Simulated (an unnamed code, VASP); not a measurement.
# Ga2O3 (Ga2O3 (0001), 6 units) in two plane-wave programs, part 3 of 3

One calculation is typed for both programs; each brings its own data sets. How far apart do they land? Of the first pair: The structure shown is the start of the unnamed-code relaxation below; VASP solves that cell, so the two are compared at the walk's first step.

VASP 6.6.1 and the unnamed code.

So far. Step 4 (Comparison): The forces differ by 14 meV/Å r.m.s., which is 1.5 % of the r.m.s. force of 0.911 eV/Å (both taken over all components). Where the cell holds vacuum, a pressure given here is an average over it and none of the material. Step 5 (unnamed code: relaxation, PBEsol): This is the run of step 2 again, met here at its other cell.

**6. VASP: single point, PBEsol, relaxed atoms in a fixed cell, pair 2**

Level of this step: PBEsol; plane waves and PAW (Ga_d, O) (VASP).

The same cell, functional and mesh now go to VASP, with its own data sets.

The input, INCAR:

```
SYSTEM = Ga2O3
PREC = Accurate
ENCUT = 520
EDIFF = 1E-06
NELM = 120
ISMEAR = 0
SIGMA = 0.01
LREAL = .FALSE.
ALGO = Normal
GGA = PS
NBANDS = 156
LORBIT = 11
LWAVE = .FALSE.
LCHARG = .FALSE.
ISIF = 2
LDIPOL = .TRUE.
IDIPOL = 3
DIPOL = 0.5 0.5 0.5
LVHAR = .TRUE.
LASPH = .TRUE.
GGA_COMPAT = .FALSE.
EFERMI = MIDGAP
NELMDL = -8
KPAR = 4
```

The input, POSCAR:

```
Ga2O3
1.0
    4.9799999995      0.0000000000      0.0000000000
   -2.4899999998      4.3128065104      0.0000000000
    0.0000000000      0.0000000000     30.8480333333
Ga O
12 18
Direct
    0.6666666667      0.3333333334      0.3150927391
    0.3333333334      0.6666666667      0.3460720629
    0.0000000001      0.0000000000      0.3576712979
    0.6666666667      0.3333333334      0.4186705813
    0.3333333334      0.6666666667      0.4361465599
    0.0000000001      0.0000000000      0.4895236482
    0.6666666667      0.3333333334      0.5104763505
    0.3333333334      0.6666666667      0.5638534388
    0.0000000001      0.0000000000      0.5813294173
    0.6666666667      0.3333333334      0.6423287007
    0.3333333334      0.6666666667      0.6539279358
    0.0000000001      0.0000000000      0.6849072596
    0.3026811628      0.9846427172      0.3170310561
    0.0153572828      0.3180384456      0.3170310561
    0.6819615545      0.6973188372      0.3170310561
    0.0242968263      0.6674887966      0.3901852655
    0.3325112034      0.3568080297      0.3901852655
    0.6431919704      0.9757031737      0.3901852655
    0.9709018792      0.3356395776      0.4636898345
    0.6643604225      0.6352623015      0.4636898345
    0.3647376986      0.0290981209      0.4636898345
    0.6957647876      0.9976937558      0.5363101641
    0.0023062443      0.6980710319      0.5363101641
    0.3019289682      0.3042352125      0.5363101641
    0.6423698404      0.6658445367      0.6098147332
    0.3341554633      0.9765253037      0.6098147332
    0.0234746964      0.3576301596      0.6098147332
    0.3639855039      0.3486906161      0.6829689426
    0.6513093839      0.0152948878      0.6829689426
    0.9847051123      0.6360144961      0.6829689426
```

The input, KPOINTS:

```
Automatic mesh
0
Gamma
6 6 1
0 0 0
```

PAW data sets: Ga_d and O (PBE family, release 64).

Command:

```console
$ mpirun -np 4 vasp_std
```

The program printed:

```text
[banner, memory and clock lines left out]
running    4 mpi-ranks, on    1 nodes
[...]
[... a notice as in an earlier step ...]

 [... a notice as in an earlier step ...]

 LDA part: xc-table for (Slater+PW92), standard interpolation
 POSCAR, INCAR and KPOINTS ok, starting setup
[...]
entering main loop
       N       E                     dE             d eps       ncg     rms          rms(c)
DAV:   1     0.484254170700E+04    0.48425E+04   -0.11015E+05  2720   0.243E+03
DAV:   2     0.121671297199E+04   -0.36258E+04   -0.34248E+04  2608   0.751E+02
DAV:   3    -0.176809059380E+02   -0.12344E+04   -0.11844E+04  3328   0.308E+02
DAV:   4    -0.202226210266E+03   -0.18455E+03   -0.18256E+03  3184   0.121E+02
[...]
DAV:  31    -0.188331472125E+03   -0.15828E-05   -0.19399E-07  1864   0.362E-03    0.276E-04
DAV:  32    -0.188331473527E+03   -0.14024E-05   -0.89075E-08  1664   0.287E-03    0.151E-04
DAV:  33    -0.188331473846E+03   -0.31818E-06   -0.56421E-08  1792   0.166E-03
   1 F= -.18833147E+03 E0= -.18833147E+03  d E =0.000000E+00
```

From OUTCAR (step 6):

```text
  Total       11.5632529     11.5632529      0.9076152     -0.0000045     -0.0000000      0.0000000
  in kB       27.9623590     27.9623590      2.1948029     -0.0000109     -0.0000000      0.0000000
  external PRESSURE =      19.3731737 kB  Pullay stress =       0.0000000 kB

 POSITION                                       TOTAL-FORCE (eV/Angst)
 -----------------------------------------------------------------------------------
      2.49000      1.43760      9.71999        -0.000000      0.000000     -0.040709
      0.00000      2.87520     10.67564        -0.000000      0.000000     -0.058222
      0.00000      0.00000     11.03346        -0.000000      0.000000     -0.011249
      2.49000      1.43760     12.91516        -0.000000      0.000000     -0.023773
      0.00000      2.87520     13.45426        -0.000000      0.000000      0.033738
      0.00000      0.00000     15.10084        -0.000000      0.000000     -0.029609
      2.49000      1.43760     15.74719        -0.000000      0.000000      0.029609
      0.00000      2.87520     17.39377        -0.000000      0.000000     -0.033738
      0.00000      0.00000     17.93287        -0.000000      0.000000      0.023773
      2.49000      1.43760     19.81458        -0.000000      0.000000      0.011249
      0.00000      2.87520     20.17239        -0.000000      0.000000      0.058222
      0.00000      0.00000     21.12804        -0.000000      0.000000      0.040709
     -0.94441      4.24657      9.77978         0.012835      0.022858     -0.011881
     -0.71544      1.37164      9.77978        -0.026213     -0.000314     -0.011881
[...]
-----------------------------------------------------------------------------------
    total drift:                               -0.000007     -0.000003      0.001790

  FREE ENERGIE OF THE ION-ELECTRON SYSTEM (eV)
  ---------------------------------------------------
  free  energy   TOTEN  =      -188.3314738456 eV

  energy  without entropy=     -188.3314738456  energy(sigma->0) =     -188.33147385

[... 2 parts as in an earlier step ...]

[... 1 further part left out ...]
[key lines of the parts left out:]
E-fermi :  -0.5651
```

**7. Side by side**

Compared:

| quantity | unnamed code | VASP | difference |
| --- | --- | --- | --- |
| gap on the k mesh (eV) | 2.858 | 2.857 | +0.001 |

The largest component of a force difference here is 56 meV/Å. A gap on the mesh is an upper bound, since the band edges may lie between its points. Where the cell holds vacuum, a pressure given here is an average over it and none of the material.

**8. Summary of results**

```json
{
 "r.m.s. force difference (single point, PBEsol, start cell, pair 1)": "1.5 % of the r.m.s. force",
 "r.m.s. force difference (single point, PBEsol, relaxed atoms in a fixed cell, pair 2)": "15 meV/Å"
}
```

**Reading.** The r.m.s. force difference is 15 meV/Å (single point, PBEsol, relaxed atoms in a fixed cell, pair 2), beyond the 12 meV/Å picked in this series as the mark of a large difference. What causes the difference of the single point, PBEsol, relaxed atoms in a fixed cell, pair 2 pair stays open here. 1 further pair of this series is not shown here. How closely two codes agree says nothing of how well the functional describes the real material.

[Lines on the potential files, build, host, timing and source positions are cut from VASP's logs without a mark.]

[Logs are printed without paths, hosts, clocks, repeated set-up lines and the standing remarks that a program may print on its own settings, such as how far it seeks lower states.]

[Hosts, paths, dates, database ids (printed as entryN), source tags and the programs' standing remarks are cut or masked in the printed files.]

[VASP runs that did not converge can be left out without a line of their own.]
